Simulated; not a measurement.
## Two states of CuO

```
Cu O
1.0
     4.20917    2.10458    2.10458
     2.10458    4.20917    2.10458
     2.10458    2.10458    4.20917
Cu O
2 2
Direct
  0.00000 0.00000 0.00000
  0.50000 0.50000 0.50000
  0.25000 0.25000 0.25000
  0.75000 0.75000 0.75000
```

Single point with r2SCAN. Cutoff 500 eV, PAW datasets, 7×7×7 Γ-centred k mesh, fermi-dirac filling (width 0.014 eV).

State A: no moments (collinear spin). State B: Cu1 up, Cu2 up, O3 up, O4 up (collinear spin).

Problem. Compare the two self-consistent states.

Solution. State B is lower by 27.2 meV an atom at zero smearing.

| state | free energy (meV/atom) | largest moment in a small sphere (μB) | net moment (μB/cell) | gap on mesh (eV) | pressure (GPa) | largest force (eV/Å) |
| --- | --- | --- | --- | --- | --- | --- |
| A | 27.0 | 0.00 | 0.00 | metal | -3.2 | 0.00 |
| B | 0.0 | 0.65 | 1.99 | metal | -0.6 | 0.00 |

Origin: a known structure type with other elements, at an estimated volume, so it need not be a known compound. Caveats: the k mesh is coarse if the cell is a metal.

Timing: of two timed runs behind this (inputs of 4 atoms), the shorter needed 66 s of wall time and the longer 1.7 min, on one thread (processor not recorded). The program was a development build.
